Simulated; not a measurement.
The calculation used DFT PBE, scalar-relativistic, plane waves, PAW. All cells share a 420 eV cutoff and Γ-centred k meshes spaced at most about 0.3 Å⁻¹ (about 0.25 or finer for metals, 2π included). No spin polarisation.

Temperature and zero-point effects are left out.

Question: Order these relaxed structures of Y2AlGe4 by energy, lowest first, with the energy over the lowest of them.
A.

```xyz
7
Lattice="6.1678 0.0000 0.0000 0.0000 6.1678 0.0000 0.0000 0.0000 4.0803" Properties=species:S:1:pos:R:3 pbc="T T T"
Y     3.0839    0.0000    2.0402
Y     0.0000    3.0839    2.0402
Al    0.0000    0.0000    2.0402
Ge    4.7119    4.7119    0.0000
Ge    1.4559    1.4559    0.0000
Ge    1.4559    4.7119    0.0000
Ge    4.7119    1.4559    0.0000
```

B.

```xyz
7
Lattice="3.9908 0.0000 0.0000 0.0000 3.9908 0.0000 0.0000 0.0000 9.7351" Properties=species:S:1:pos:R:3 pbc="T T T"
Y     1.9954    0.0000    7.2391
Y     0.0000    1.9954    2.4960
Al    1.9954    1.9954    0.0000
Ge    1.9954    0.0000    1.5626
Ge    0.0000    1.9954    8.1725
Ge    1.9954    1.9954    4.8675
Ge    0.0000    0.0000    4.8675
```

Answer: A (0 meV/atom), B (35 meV/atom). Forms: A P4/mmm; B P-4m2. Counting Ge atoms around Al and Y (those within 1.25 times the shortest such distance or 1.15 times the sum of covalent radii; the shortest distance is added where it is long for a bond): A has Y 8, Al 8 from 2.9 Å; B has Y 8, Al 4. Both come from invented guesses.

Cells relaxed within their symmetry can be saddle points. Some structure types and database cells were kept out of the candidates from the start, so a known form may be missing.
